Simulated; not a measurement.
**Two states of CrBrO**

```xyz
6
Lattice="3.9644 0.0290 -0.1449 0.0242 3.2734 0.0225 -0.3136 0.0581 8.2728" Properties=species:S:1:pos:R:3 pbc="T T T"
Cr    0.8716    0.8569    0.7546
Cr    2.6612    2.5455    7.3120
O     0.7902    2.4550    7.8715
O     3.0263    0.7237    0.1902
Br    0.9123    2.4371    2.7116
Br    2.8494    0.8054    5.5867
```

Single point with r2SCAN, with U = 5.18 eV and J = 0.45 eV on Cr d (all-electron-ortho-atomic projectors). Cutoff 500 eV, PAW datasets, 5×6×2 (shifted by 0, 0.5, 0 steps) k mesh, cold filling (width 0.0429 eV).

State A: Cr1 up, Cr2 up (collinear spin). State B: Cr1 up, Cr2 down (collinear spin).

Which state is lower, and how do they differ?

State A is lower by 3.7 meV an atom at zero smearing.

```json
{"state": "A", "free energy (meV/atom)": "0.0", "largest moment in a small sphere (μB)": "2.43", "net moment (μB/cell)": "6.00", "gap on mesh (eV)": "2.31", "pressure (GPa)": "5.3", "largest force (eV/Å)": "3.03"}
{"state": "B", "free energy (meV/atom)": "3.7", "largest moment in a small sphere (μB)": "2.41", "net moment (μB/cell)": "0.00", "gap on mesh (eV)": "2.54", "pressure (GPa)": "5.2", "largest force (eV/Å)": "2.93"}
```

Origin: a strained cell with displaced atoms, so it need not be a known compound. Caveats: an odd or shifted mesh can miss the band edges, so this level's true gap may be smaller; atoms or cell far from equilibrium.

Time and hardware: of two timed runs behind this (inputs of 6 atoms), the shorter took 35 s of wall time and the longer 1.7 min, on one thread (processor not recorded). The program was a development build.
